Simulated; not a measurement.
# LuBRh₃: rattling a relaxed structure

The cell was reached from a generator's guess, though it ends in a space group that the part of the Crystallography Open Database at hand lists for this formula.

The calculation used DFT PBE, scalar-relativistic, plane waves, PAW. Settings: cutoff 420 eV, Γ-centred mesh 8×8×8 on the computed 5-atom cell, Gaussian smearing of 0.10 eV; no spin polarisation.

The cell below (5 atoms, space group Pm-3m (No. 221)) is relaxed within its symmetry.

```xyz
5
Lattice="4.1723 0.0000 0.0000 0.0000 4.1723 0.0000 0.0000 0.0000 4.1723" Properties=species:S:1:pos:R:3 pbc="T T T"
Lu    0.0000    0.0000    0.0000
B     2.0862    2.0862    2.0862
Rh    2.0862    2.0862    0.0000
Rh    0.0000    2.0862    2.0862
Rh    2.0862    0.0000    2.0862
```

For the test a repeat of it with 10 atoms (edges 4.17, 4.17, 8.34 Å) was strained at random (σ = 1.5 % a component), the atoms were moved at random (σ = 0.05 Å), and all was relaxed again on a coarse 6×6×4 mesh (in the run’s order of axes) with 0.20 eV smearing, with no symmetry imposed.

Q: Does it come back?

A: It returns, within 1 meV/atom of the unmoved cell on that mesh and with the same symmetry when read at 0.1 Å. So it is stable against the distortions that fit this cell and that this random move excites. Modes that don't fit the cell aren't tested.

Wall times, where recorded: PBE single point (10 atoms), 15 s; PBE cell relaxation (2 runs, 5 to 10 atoms), 20 s to 8 min each. They ran on one thread of Intel Xeon Platinum 8559C (Emerald Rapids). Launch command: `dft run input.yaml --threads 1 --pin off --max-ram 2560MiB --backend cpu --events-out ev --progress --plain --runs-dir out`. This isn't a like-for-like benchmark. The hosts were shared, and the program was a development build.
